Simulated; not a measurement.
**Relaxation of Ti3Sb**

Aim: in Ti3Sb, a known structure type filled with other elements, at an estimated volume, relax cell and atoms, then read levels, charges and fields where it ends.

Method: DFT, r2SCAN, no spin polarisation, plane waves, PAW.

## (1) The cell

Symmetry: Pm-3n, No. 223, cubic system. The conventional cell has a = 4.999 Å, b = 4.999 Å, c = 4.999 Å, α = 90.00°, β = 90.00°, γ = 90.00°. Around Sb (site symmetry m-3) lie 12 Ti at 2.79 Å. Around Ti (site symmetry -4m2) lie 2 Ti at 2.50 Å and 4 Sb at 2.79 Å.

The coordinates stand in the input below.

It starts from an earlier solution of the starting cell (checkpoint.read).

## (2) Relaxing

input.yaml

```yaml
crystal:
  lattice:
    - [4.99933692, 0.0, 0.0]
    - [0.0, 4.99933692, 0.0]
    - [0.0, 0.0, 4.99933692]
  atoms:
    - { symbol: Sb, position: [0.0, 0.0, 0.0] }
    - { symbol: Sb, position: [0.5, 0.5, 0.5] }
    - { symbol: Ti, position: [0.25, 0.0, 0.5] }
    - { symbol: Ti, position: [0.5, 0.75, 0.0] }
    - { symbol: Ti, position: [0.75, 0.0, 0.5] }
    - { symbol: Ti, position: [0.5, 0.25, 0.0] }
    - { symbol: Ti, position: [0.0, 0.5, 0.75] }
    - { symbol: Ti, position: [0.0, 0.5, 0.25] }
  symmetry: { tolerance: 0.0003 }
kpoints:
  mp_grid: { grid: [7, 7, 7], shift: [0, 0, 0] }
magnetization:
  spin_polarized: false
scf:
  occupations: { method: fermi_dirac }
  lower_state_search: "off"
hamiltonian:
  pseudopotentials: { kind: paw }
  xc: r2scan
basis:
  ecutwfc: 500
  fft_grid_basis: typed
relax:
  max_steps: 60
  cell: { p_target: 0.0 }
output:
  forces: true
  stress: true
  eigenvalues: true
  bader: true
  populations: true
  elf: true
  write_potential: true
  volumetric_format: npy
  dos:
    e_range: [-12, 8]
    de: 0.05
    projected: { site_lists: { Sb: [Sb], Ti: [Ti] } }
  write_density: true
checkpoint:
  read: saved_state
```

The run is started by

```console
dft run input.yaml --threads 2 --pin off --max-ram 3584MiB --backend cpu --events-out ev --progress --plain --runs-dir out
```

The log of the run (excerpt; [...] marks lines left out):

```text
Warning: RAYON_NUM_THREADS=2 ignored (pool sized by the plan → 2); use --threads N
[...]
Pseudopotentials: kind: paw
Pseudopotential: Sb, paw, valence charge 15, recommended cutoff 500 eV (meta_gga), Sb.paw
Pseudopotential: Ti, paw, valence charge 12, recommended cutoff 500 eV (meta_gga), Ti.paw
Functional definition: r2SCAN
[...]
Crystal: 8 atoms, lattice volume = 124.950 Å³
Basis set: ecut = 500 eV, 3191 PW (Γ), exchange–correlation on 160×160×160 points (64 copies of the dense FFT grid, shifted against one another)
Bands: 62, of which v1, the nominal top of the filled ones, is band 51 counted from 1 (50 counted from 0)
Symmetry: 48 space group operations
Space group: Pm-3n (ITA 223), of the structure as read, at distance tolerance 1.5e-3 Å
k-points: 20 of 343
[...]
SCF iter   1: F=-28027.292613 eV  HF=-28027.289578 eV  |F-HF|=3.04e-3  |Δ(HF+E_count)|=         —  Δρ=1.29e-3  dr2=5.92e-4  dr2_τ=3.24e-3  ethr=5.76e-7  ⟨swp⟩=3.1  Hψ=7897  notcnv=0
[...]
relax step   1: F+E_penalty+E_count = -28027.29284231 eV  Δ(F+E_penalty+E_count) = +0.000e0 eV  max|allowed force component| = 2.103e-17 eV/Å  Δτ_max = 0.0000 Å  P = +19.341 GPa  Ω = 124.950 Å³  (6 SCF iters, dr2 threshold 1.00e-7 eV, accepted)
[...]
relax step   3: F+E_penalty+E_count = -28028.15515133 eV  Δ(F+E_penalty+E_count) = -2.805e-2 eV  max|allowed force component| = 2.602e-17 eV/Å  Δτ_max = 0.0000 Å  P = -0.485 GPa  Ω = 141.461 Å³  energy of the carried Pulay correction = -7.458e-3 eV  (6 SCF iters, dr2 threshold 8.00e-7 eV, accepted)
[...]
relax step   4: F+E_penalty+E_count = -28028.15621080 eV  Δ(F+E_penalty+E_count) = -1.059e-3 eV  max|allowed force component| = 2.905e-17 eV/Å  Δτ_max = 0.0000 Å  P = -0.009 GPa  Ω = 140.923 Å³  energy of the carried Pulay correction = -7.230e-3 eV  (5 SCF iters, dr2 threshold 5.88e-7 eV, accepted)
[...]
```

## (3) The output, continued

The log, continued:

```text
SCF iter   1: F=-28028.165309 eV  HF=-28028.165214 eV  |F-HF|=9.49e-5  |Δ(HF+E_count)|=         —  Δρ=2.94e-4  dr2=1.17e-5  dr2_τ=1.39e-4  ethr=4.59e-7  ⟨swp⟩=3.1  Hψ=8008  notcnv=0
preconditioner: auto → Kerker (q_TF=auto, 2.585 Å⁻¹)  [metal: Δε(μ)=0.008 eV  Ē_g=4.704 eV  σ=0.100 eV  W_gap=0.02  n_scr=32 (ndim 8)  ℏωp=18.2 eV  f_vac=0.000  D(μ)=12.46/eV (n_scr^D=146)]
SCF iter   2: F=-28028.165311 eV  HF=-28028.165288 eV  |F-HF|=2.25e-5  |Δ(HF+E_count)|=   7.40e-5  Δρ=1.59e-4  dr2=5.49e-6  dr2_τ=6.87e-6  ethr=1.15e-8  ⟨swp⟩=2.0  Hψ=2257  notcnv=0
SCF iter   3: F=-28028.165313 eV  HF=-28028.165313 eV  |F-HF|=2.01e-7  |Δ(HF+E_count)|=   2.42e-5  Δρ=2.54e-5  dr2=2.47e-7  dr2_τ=1.55e-7  ethr=5.38e-9  ⟨swp⟩=2.4  Hψ=1888  notcnv=0
SCF iter   4: F=-28028.165313 eV  HF=-28028.165313 eV  |F-HF|=1.94e-8  |Δ(HF+E_count)|=   3.39e-7  Δρ=4.88e-6  dr2=2.82e-8  dr2_τ=2.91e-9  ethr=2.43e-10  ⟨swp⟩=2.0  Hψ=2282  notcnv=0
SCF iter   5: F=-28028.165313 eV  HF=-28028.165313 eV  |F-HF|=6.04e-10  |Δ(HF+E_count)|=   2.98e-8  Δρ=1.41e-6  dr2=1.72e-9  dr2_τ=5.05e-10  ethr=2.76e-11  ⟨swp⟩=2.0  Hψ=2224  notcnv=0
SCF iter   6: F=-28028.165313 eV  HF=-28028.165313 eV  |F-HF|=1.82e-11  |Δ(HF+E_count)|=   1.01e-9  Δρ=2.76e-7  dr2=7.51e-11  dr2_τ=9.75e-12  ethr=1.00e-12  ⟨swp⟩=5.8  Hψ=6846  notcnv=0
SCF 5 converged in 6 iterations: F = -28028.165313 eV  dr2 = 7.51e-11
relax step   5: F+E_penalty+E_count = -28028.16531289 eV  Δ(F+E_penalty+E_count) = -9.102e-3 eV  max|allowed force component| = 2.962e-17 eV/Å  Δτ_max = 0.0000 Å  P = +0.025 GPa  Ω = 140.923 Å³  stress off target by 2.49e-2 GPa  SCF on the basis re-selected at this cell (its energy is not comparable with the rows above)  (6 SCF iters)
basis re-selected at this cell: Δ(F+E_penalty+E_count) = -9.102e-3 eV, ΔP = +0.034 GPa vs the last step (what re-selecting the basis moved, of the pressure what is left beyond the Pulay correction that the steps carried, after the strain that the cell walked since its last selection, with what the two solves' SCF thresholds leave and, on support functions, any second-order correction that the steps lacked; it is no measure of the basis error at this ecutwfc). This SCF's stress stands 2.49e-2 GPa from its target on what of the cell is left free (relax.cell.stress_tol is 5.00e-2 GPa) and its largest allowed force component is 2.96e-17 eV/Å (relax.f_tol is 1.00e-2 eV/Å): within both
SCF converged after 6 iterations
Free energy (F): -28028.165313 eV
Harris-Foulkes:  -28028.165313 eV  (|F-HF|=1.82e-11)
Internal energy: -28027.767983 eV  (E = F + TS)
E sigma→0 (E₀):  -28027.966648 eV
Entropy (-TS):   -0.397329 eV (-49.666 meV/atom)
Fermi energy:    14.667483 eV
--- Per-component energies (eV) ---
  E_band       = -1147.454592
  E_kinetic    = 2061.741400
  E_local      = -7210.261248  (includes V_loc(G=0)·N_el)
  E_nonlocal   = 781.731729
  E_hartree    = 3136.242578
  E_xc         = -816.796721
  E_vxc        = -1009.514639  (∫ρ·V_xc dr)
  E_paw        = -15555.112330  (= ΣΔE_a)
  E_vpaw       = -2112.682815  (= ΣTr[D̂ρ^β])
  E_aug_tail   = 0.000551  (compensation charges beyond the density's cutoff)
  E_vtau       = 69.045504  (kinetic-family band-sum trace: ∫τ·v_τ [+ j·A + Jᵃ·Aᵃ] dr)
  E_ewald      = -10424.805273
  E_core_change = -0.508669  (= ΣΔE_core)
  E_smearing   = -0.397329  (= −TS)
  E_closure    = -0.000000  (closes the sum)
  Σ components = -28028.165313   (vs F -28028.165313, Δ=0.00e0)
--- Forces (eV/Å), atoms counted from 1 ---
  atom   1  Sb     0.00000000     0.00000000    -0.00000000
  atom   2  Sb     0.00000000     0.00000000     0.00000000
  atom   3  Ti    -0.00000000     0.00000000     0.00000000
  atom   4  Ti     0.00000000    -0.00000000     0.00000000
  atom   5  Ti     0.00000000    -0.00000000    -0.00000000
  atom   6  Ti    -0.00000000     0.00000000    -0.00000000
  atom   7  Ti     0.00000000     0.00000000     0.00000000
  atom   8  Ti    -0.00000000    -0.00000000    -0.00000000
  max |Σ_I F_I| component: 8.10e-18 eV/Å
--- Stress (GPa, compression-positive) ---
        0.024884       0.000000       0.000000
        0.000000       0.024884      -0.000000
        0.000000      -0.000000       0.024884
  P = ⅓ Tr σ = 0.0249 GPa (0.249 kbar)
--- Band table (eV; the first three rows and the last of 20) ---
  k-point 0: bands = ["-44.3545", "-44.3109", "-44.3109", "-44.1794", "-44.1794", "-44.1794", "-19.9812", "-19.9812", "-19.8944", "-19.6696", "-19.6696", "-19.6696", "-19.4796", "-19.4796", "-19.4796", "-19.4661", "-19.4661", "-19.4661", "-19.4180", "-19.4180", "-19.4180", "-18.9818", "-18.9818", "-18.9818", "-15.1670", "-15.1670", "-15.1585", "-15.1585", "-15.1433", "-15.1433", "-15.1433", "-15.1429", "-15.1429", "-15.1429", "2.9901", "4.4342", "10.1951", "10.1951", "10.1951", "11.1208", "11.1208", "11.1208", "12.4668", "12.4668", "13.1158", "13.1158", "13.1158", "13.2917", "14.1256", "14.3773", "14.3773", "14.3773", "14.9935", "14.9935", "16.2283", "16.9876", "16.9876", "16.9876", "17.2899", "17.2899", "17.5411", "17.5411"]
  k-point 1: bands = ["-44.3509", "-44.3125", "-44.3060", "-44.1866", "-44.1794", "-44.1794", "-19.9793", "-19.9591", "-19.8758", "-19.6686", "-19.6686", "-19.6577", "-19.4930", "-19.4930", "-19.4765", "-19.4760", "-19.4498", "-19.4498", "-19.4211", "-19.4210", "-19.4210", "-19.0320", "-18.9819", "-18.9819", "-15.1666", "-15.1660", "-15.1588", "-15.1584", "-15.1444", "-15.1444", "-15.1433", "-15.1430", "-15.1430", "-15.1429", "3.0791", "4.3943", "10.0322", "10.2449", "10.2449", "10.7767", "11.1170", "11.1170", "12.5219", "12.6812", "13.1443", "13.1443", "13.2811", "13.4772", "14.1493", "14.3795", "14.3834", "14.3834", "14.9754", "14.9777", "16.5051", "16.7192", "16.9327", "16.9327", "17.2111", "17.2695", "17.4138", "17.4627"]
  k-point 2: bands = ["-44.3423", "-44.3171", "-44.2905", "-44.2065", "-44.1794", "-44.1794", "-19.9739", "-19.9486", "-19.7683", "-19.6666", "-19.6666", "-19.6269", "-19.5042", "-19.5042", "-19.5035", "-19.4680", "-19.4354", "-19.4354", "-19.4296", "-19.4245", "-19.4245", "-19.1713", "-18.9823", "-18.9823", "-15.1655", "-15.1639", "-15.1596", "-15.1584", "-15.1473", "-15.1473", "-15.1433", "-15.1431", "-15.1428", "-15.1428", "3.3252", "4.2587", "9.7233", "10.1835", "10.3581", "10.3581", "11.1173", "11.1173", "12.8028", "13.1605", "13.2102", "13.2102", "13.5623", "13.7227", "14.2114", "14.3681", "14.3681", "14.3766", "14.8230", "14.8660", "16.1764", "16.8341", "16.8341", "16.9945", "17.0903", "17.2392", "17.3098", "17.4577"]
  k-point 19: bands = ["-44.2731", "-44.2674", "-44.2674", "-44.2377", "-44.2377", "-44.2342", "-19.6400", "-19.6307", "-19.6219", "-19.6219", "-19.6087", "-19.5470", "-19.5470", "-19.5075", "-19.4776", "-19.4672", "-19.4672", "-19.4497", "-19.4497", "-19.4389", "-19.4389", "-19.3543", "-19.3504", "-19.3504", "-15.1589", "-15.1589", "-15.1588", "-15.1588", "-15.1502", "-15.1502", "-15.1496", "-15.1492", "-15.1485", "-15.1485", "4.2339", "4.2536", "9.5037", "9.7575", "9.7575", "10.3623", "10.3623", "10.6915", "13.5199", "13.6641", "13.6641", "13.9902", "13.9902", "14.1415", "14.8811", "14.8811", "14.9518", "14.9930", "15.0047", "15.0047", "15.3034", "15.3034", "15.3472", "15.3472", "16.9258", "16.9258", "16.9471", "16.9790"]
--- Relaxed structure (4 steps of the walk, 4 accepted, 1 SCFs on fresh bases) ---
  F+E_penalty+E_count = -28028.16531289 eV   max|allowed force component| = 2.962e-17 eV/Å   (the final SCF, on the basis selected at the relaxed cell)
  cell:  # Å, volume = 140.9226 Å³
    - [5.203875597608896, 1.6370404527291505e-33, -3.0493890786131233e-34]
    - [1.0592614694129797e-33, 5.203875597608896, 9.62964972193618e-35]
    - [-4.975319023000359e-34, 3.209883240645393e-35, 5.203875597608896]
  atoms:
    - { symbol: Sb, position: [9.231331250945862e-34, -2.080179896224062e-34, 4.854338303763772e-35] }
    - { symbol: Sb, position: [0.5, 0.5, 0.5] }
    - { symbol: Ti, position: [0.25, 2.4062269019018143e-34, 0.5] }
    - { symbol: Ti, position: [0.5, 0.7499999999999999, 2.2258978272231213e-35] }
    - { symbol: Ti, position: [0.7499999999999999, 3.4977319547553372e-34, 0.5] }
    - { symbol: Ti, position: [0.5, 0.25, -2.1318458063544067e-37] }
    - { symbol: Ti, position: [-6.561884093306509e-34, 0.5, 0.7499999999999999] }
    - { symbol: Ti, position: [-7.621286056370222e-34, 0.5, 0.25] }
--- Löwdin populations: 8 sites ---
  site symbol       q [e]
     0     Sb     15.3013
     1     Sb     15.3013
     2     Ti     11.7314
     3     Ti     11.7314
     4     Ti     11.7314
     5     Ti     11.7314
     6     Ti     11.7314
     7     Ti     11.7314
  spilling = 0.009895 (of n_electrons = 102.000000)
--- Bader charges: 8 sites ---
  site symbol  charge [e]  shift [e]
     0     Sb     -1.8280     0.0054
     1     Sb     -1.8277     0.0054
     2     Ti      0.6093     0.0018
     3     Ti      0.6092     0.0018
     4     Ti      0.6093     0.0018
     5     Ti      0.6093     0.0018
     6     Ti      0.6092     0.0018
     7     Ti      0.6093     0.0018
  estimated error of the sums over rays = 4.4e-4 e
```

It took 1.9 min on 2 threads of Arm Neoverse V1, shared host; peak memory 0.83 GiB.

Step by step:

| step | energy from step 1 (eV/cell) | largest force component (eV/Å) | pressure (GPa) | volume (Å³) |
| --- | --- | --- | --- | --- |
| 1 | 0.0000 | 0.0000 | 19.34 | 124.95 |
| 2 | -0.8343 | 0.0000 | -2.71 | 144.13 |
| 3 | -0.8623 | 0.0000 | -0.48 | 141.46 |
| 4 | -0.8634 | 0.0000 | -0.01 | 140.92 |
| 5 | -0.8725 | 0.0000 | 0.02 | 140.92 |

Step 1 is the start. Step 5 repeats the geometry before on a plane-wave basis chosen anew for that cell, so the energy can jump there without any move; the table keeps such jumps.

| input's cell | before | after | change |
| --- | --- | --- | --- |
| a (Å) | 4.999 | 5.204 | +4.1 % |
| b (Å) | 4.999 | 5.204 | +4.1 % |
| c (Å) | 4.999 | 5.204 | +4.1 % |
| volume (Å³/atom) | 15.62 | 17.62 | +12.8 % |

## (4) Density of states

Counts of states in windows (eV from the Fermi level; tetrahedra), total and projected:

| from | to | total | Sb p | Ti s | Ti d |
| --- | --- | --- | --- | --- | --- |
| -4.5 | -4.0 | 2.34 | 1.37 | 0.33 | 0.57 |
| -4.0 | -3.5 | 2.84 | 1.68 | 0.20 | 0.90 |
| -3.5 | -3.0 | 2.48 | 1.56 | 0.07 | 0.80 |
| -3.0 | -2.5 | 0.08 | 0.05 | 0.00 | 0.02 |
| -2.5 | -2.0 | 0.07 | 0.00 | 0.02 | 0.05 |
| -2.0 | -1.5 | 2.64 | 0.07 | 0.45 | 2.01 |
| -1.5 | -1.0 | 5.00 | 0.21 | 0.42 | 4.03 |
| -1.0 | -0.5 | 4.74 | 0.18 | 0.28 | 4.03 |
| -0.5 | 0.0 | 5.12 | 0.15 | 0.17 | 4.46 |
| 0.0 | 0.5 | 5.80 | 0.11 | 0.16 | 5.15 |
| 0.5 | 1.0 | 1.68 | 0.02 | 0.01 | 1.56 |
| 1.0 | 1.5 | 2.90 | 0.06 | 0.02 | 2.68 |
| 1.5 | 2.0 | 3.61 | 0.07 | 0.08 | 3.27 |

The bands computed are complete only to about 2.3 eV above the Fermi level.

## (5) Atomic charges

Gathered by element (positive charge: electrons given up): Löwdin charges also hold the electrons that the projection spills.

| element | atoms | Bader charge (e) | Bader volume (Å³) | Löwdin charge (e) |
| --- | --- | --- | --- | --- |
| Sb | 2 | -1.83 | 28.6 | -0.30 |
| Ti | 6 | +0.61 | 14.0 | +0.27 |

Löwdin charges rest on a small set of atomic orbitals that misses 1.0 % of the electrons, so they need not add up to the cell's charge and can differ from Bader's even in sign.

## (6) Maps of the fields

Maps in the plane spanned by b and c at height 0.500 along a (axes of the input's cell), one cell: b runs left to right (16 points from zero), c bottom to top (16 points), 90° apart. Inside the augmentation spheres the fields are the smooth ones.

Valence density. Ten steps from '0' (0.18 e/Å³) to '9' (23.30 e/Å³), finer at the low end (step k begins (100^(k/10) - 1)/99 of the way up):
```
0147774101477741
0014541000145410
0000100000001000
0000000000000000
0000001121100000
0000012454210000
0000014787410000
0000025898520000
0000014787410000
0000012454210000
0000001121100000
0000000000000000
0000100000001000
0014541000145410
0147774101477741
0157875101578751
```

ELF. Ten even steps from '0' (0.00) to '9' (0.73):
```
4277477232774772
6326872131278623
8621111353111126
9953225777522359
8876676545676678
6656764323467656
4445753000357544
3335742000247533
4445753000357544
6656764323467656
8876676545676678
9953225777522359
8621111353111126
6326872131278623
4277477232774772
3384048333840483
```

Atoms within 0.2 Å of the plane, in fractions of b and c: Sb at (0.50, 0.50), Ti at (0.75, 0.00), Ti at (0.25, 1.00).

Along short contacts, where the density is least:

| contact | length (Å) | minimum at (fraction) | density (e/Å³) | ELF |
| --- | --- | --- | --- | --- |
| Ti3–Ti5 | 2.602 | 0.50 | 0.300 | 0.26 |

```
fraction  Ti3–Ti5
     0.2     5.11
     0.3     1.36
     0.4    0.414
     0.5      0.3
     0.6    0.414
     0.7     1.36
     0.8     5.11
```

(Smooth valence density in e/Å³ at fractions of each contact.)

## (7) What came out

| quantity | value |
| --- | --- |
| moves | 3 |
| energy gained | 107.9 meV/atom |
| largest move | 0.00 Å |
| space group (0.01 Å), before / after | Pm-3n / Pm-3n |
| cell | a = 5.204 Å, b = 5.204 Å, c = 5.204 Å, α = 90.00°, β = 90.00°, γ = 90.00° |
| volume | 17.62 Å³/atom (+12.8 %) |
| pressure at the end | 0.02 GPa |
| formation energy (elements from separate runs) | -0.44 eV/atom |
| character | metal |
| density of states, mean within 0.25 eV of the Fermi level | 13 per eV per cell |
| Bader charges | Sb -1.83, Ti +0.61 e |

What this shows: The volume grew by 12.8 %, and the atoms end where they began within the cell; the energy fell by 107.9 meV per atom. The run held to 48 symmetry operations, so a lower structure without them is not ruled out. It is a metal; within 0.25 eV of the Fermi level the density of states averages 13 per eV per cell, mostly Ti d (88 %). Ti loses most charge (+0.61 e on average) and Sb gains most (-1.83 e). Against the elements' reference phases (Sb A7 rhombohedral, Ti hcp; separate runs with the same functional) the formation energy is -0.44 eV per atom, so it holds against falling apart into elements.

Caveats: many states at the Fermi level without spin polarisation, so a magnetic state may lie lower.
